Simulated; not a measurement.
## What a trial cell of Be₃P relaxes into

All numbers below come from DFT PBE, scalar-relativistic, plane waves, PAW. Cutoff 420 eV, Γ-centred k mesh, Gaussian smearing, no spin polarisation in the final step.

Be₃P was placed on the AlF3 structure type (R-3c, No. 167), with P in place of Al, Be in place of F, at a guessed volume.

```yaml
crystal:
  lattice:
    - [2.46593, 1.42370, 4.14987]
    - [-2.46593, 1.42370, 4.14987]
    - [0.00000, -2.84741, 4.14987]
  atoms:
    - { symbol: Be, position: [0.17750, 0.32250, 0.75000] }
    - { symbol: Be, position: [0.75000, 0.17750, 0.32250] }
    - { symbol: Be, position: [0.32250, 0.75000, 0.17750] }
    - { symbol: Be, position: [0.82250, 0.67750, 0.25000] }
    - { symbol: Be, position: [0.25000, 0.82250, 0.67750] }
    - { symbol: Be, position: [0.67750, 0.25000, 0.82250] }
    - { symbol: P, position: [0.50000, 0.50000, 0.50000] }
    - { symbol: P, position: [0.00000, 0.00000, 0.00000] }
```

Cell and atoms relax at zero pressure; the relaxation can't lower the symmetry of the start. After a coarse first stage the cell is made exact in the group found at 0.06 Å.

Energies over the elements count from the elements' standard structures at the same level, with no empirical corrections.

Q: Which crystal results?

A: It keeps R-3c (No. 167), but not the shape of the type it started on. Conventional cell: a = 4.992 Å, c = 13.107 Å. Be is coordinated by 2 P at 2.19 Å and 2 Be at 2.19 Å; around P lie 6 Be at 2.19 Å.

Space group R-3c:H (No. 167). a = 4.992 Å, b = 4.992 Å, c = 13.107 Å, α = 90.00°, β = 90.00°, γ = 120.00°
```
atom site symmetry x y z
  Be   18e        .2  0.2538  0.0000  0.2500
   P    6b       -3.  0.6667  0.3333  0.3333
```

Q: What are its volume, energy, density and gap?

A: The volume per atom is 11.79 Å³. The density is 2.04 g/cm³. The energy over the elements is 0.38 eV/atom and the gap on the 12×12×12 mesh is 0 eV (a metal).

The final run used a 12×12×12 mesh on its 8-atom cell and 0.10 eV smearing. For metals, differences of a few meV/atom aren't resolved. A later test with randomly moved atoms lowered the energy by 173 meV/atom on a coarse mesh, so it isn't stable against such moves and is likely a saddle point held by symmetry.

Cost: 6 runs of about 5.8 core-minutes in all, on Intel Xeon 6975P-C (Granite Rapids) (shared hosts).